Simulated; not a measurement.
## Hg₃AsS₄Cl: Coordination and ³³S quadrupole coupling

Cell: a diffraction structure from the COD, its atoms then relaxed with PBE in this cell.

Space group P6_3mc (No. 186); a = 7.4310, c = 9.0030 Å, γ = 120.00°.

```csv
site,Wyckoff,site symmetry,x,y,z
Hg,6c,.m.,0.4964,0.9929,0.2451
As,2a,3m.,0.0000,0.0000,0.2255
S9,6c,.m.,0.2971,0.1485,0.3658
S15,2b,3m.,0.3333,0.6667,0.1013
Cl,2b,3m.,0.6667,0.3333,0.0280
```

One atom of each set is listed.

Level of theory: DFT, r2SCAN, plane waves and PAW, scalar-relativistic, 500 eV cutoff, Γ-centred 5×5×3 k-points, Fermi–Dirac smearing 0.02 eV.

Q(³³S) = -69.40 mb.

Task: Order the S environments from the weakest to the strongest quadrupole coupling.
A. S9: 1 As at 2.29 Å, 2 Hg at 2.54 Å
B. S15: 3 Hg at 2.47 Å

Result: B (6.22 MHz, η = 0.00), A (16.7 MHz, η = 0.57).

An axis of threefold or higher order runs through S15, so V_zz lies along it and η is zero. At S9 V_zz points along its shortest bond, to As (within 9°). Like point charges on the first shell alone (each adding as 1/d³) would give the same order.

The largest force is 0.4 eV/Å, so the atoms aren't at the calculated equilibrium and relaxing them would move these values. Without spin–orbit coupling the gradients at and beside Hg can be off by some per cent, at some sites by more.

The run behind this (18 atoms in its input) took 1.7 min on one thread of AMD EPYC 7R13 (Zen 3). Launch command: `dft run input.yaml --threads 1 --pin off --max-ram 3072MiB --backend cpu --events-out ev --progress --plain --runs-dir out`. The host was shared with other jobs. The program was a development build.
